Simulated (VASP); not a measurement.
# Se: G0W0 on PBEsol

Se, P3_121 (no. 152), 3 atoms in the cell. PBEsol, GW; PAW potentials Se_GW (PBE set).

GW scheme: G0W0; Iterations: 1; Orbital cutoff (eV): 250; Response cutoff (eV): 150; Empty bands, in units of the plane waves under the response cutoff: 0.8; Frequency points: 64.

## Input

INCAR.step1:
```
SYSTEM = Se
PREC = Accurate
ENCUT = 250
ISMEAR = 0
SIGMA = 0.05
LASPH = .TRUE.
LREAL = .FALSE.
GGA = PS
ALGO = Normal
EDIFF = 1E-8
NELM = 150
LWAVE = .TRUE.
LCHARG = .FALSE.
```

INCAR.step2, as INCAR.step1 but for:
```
- ALGO = Normal
- NELM = 150
+ ALGO = Exact
+ NELM = 1
+ ISTART = 1
+ NBANDS = 280
+ LOPTICS = .TRUE.
```

INCAR.step3:
```
SYSTEM = Se
PREC = Accurate
ENCUT = 250
ISMEAR = 0
SIGMA = 0.05
LASPH = .TRUE.
LREAL = .FALSE.
GGA = PS
ALGO = EVGW0
NBANDS = 280
NBANDSGW = 13
ENCUTGW = 150
NOMEGA = 64
PRECFOCK = Low
ISTART = 1
LWAVE = .FALSE.
LCHARG = .FALSE.
NELMGW = 1
OMEGAMAX = 20
```

KPOINTS:
```
k-points
0
Gamma
  4 4 4
```

POSCAR:
```
Se
1.0
    4.3662000000      0.0000000000      0.0000000000
   -2.1831000000      3.7812401180      0.0000000000
    0.0000000000      0.0000000000      4.9536000000
Se
3
Direct
    0.7746000000      0.7746000000      0.0000000000
    0.0000000000      0.2254000000      0.6666666667
    0.2254000000      0.0000000000      0.3333333333
```

Commands (each step's output is kept before the next begins):
```
cat potpaw_PBE.64/Se_GW/POTCAR > POTCAR
cp INCAR.step1 INCAR
mpirun -np 4 vasp_std > vasp.out
cp INCAR.step2 INCAR
mpirun -np 4 vasp_std > vasp.out
cp INCAR.step3 INCAR
mpirun -np 4 vasp_std > vasp.out
```

## Result

- Quasiparticle gap on the mesh (eV): 1.79
- Gap of the starting point on the mesh (eV): 1.13
- Quasiparticle gap at the zone centre (eV): 3.08
- Starting gap at the zone centre (eV): 2.25
- Correction of the gap between the band edges on the mesh (eV): 0.66
- Shift of the valence top (eV): -0.44
- Shift of the conduction bottom (eV): 0.22
- Z of the valence top at the zone centre: 0.72

Levels near the gap:

| k point | band | start (eV) | quasiparticle (eV) |
|---|---|---|---|
| 0 0 0 | 6 | -1.22 | -1.72 |
| 0 0 0 | 7 | 0.50 | -0.02 |
| 0 0 0 | 8 | 0.50 | -0.02 |
| 0 0 0 | 9 | 2.16 | 1.63 |
| 0 0 0 | 10 | 4.41 | 4.71 |
| 0 0 0 | 11 | 4.41 | 4.71 |
| 0 0 0 | 12 | 4.69 | 4.97 |
| 0 0 0 | 13 | 8.52 | 8.75 |
| 0 0 0.5 | 6 | -0.83 | -1.31 |
| 0 0 0.5 | 7 | 1.00 | 0.49 |
| 0 0 0.5 | 8 | 1.00 | 0.49 |
| 0 0 0.5 | 9 | 1.44 | 0.91 |
| 0 0 0.5 | 10 | 3.70 | 3.92 |
| 0 0 0.5 | 11 | 3.70 | 3.92 |
| 0 0 0.5 | 12 | 3.81 | 4.04 |
| 0 0 0.5 | 13 | 8.72 | 8.85 |
| 0.5 0 0.5 | 6 | -1.71 | -2.17 |
| 0.5 0 0.5 | 7 | 0.61 | 0.13 |
| 0.5 0 0.5 | 8 | 1.17 | 0.68 |
| 0.5 0 0.5 | 9 | 2.58 | 2.14 |
| 0.5 0 0.5 | 10 | 4.17 | 4.43 |
| 0.5 0 0.5 | 11 | 5.25 | 5.43 |
| 0.5 0 0.5 | 12 | 5.50 | 5.80 |
| 0.5 0 0.5 | 13 | 8.70 | 8.79 |

VASP 6.6.1 took 126 s on 4 cores (Intel Xeon Platinum 8488C (Sapphire Rapids)), a shared host.
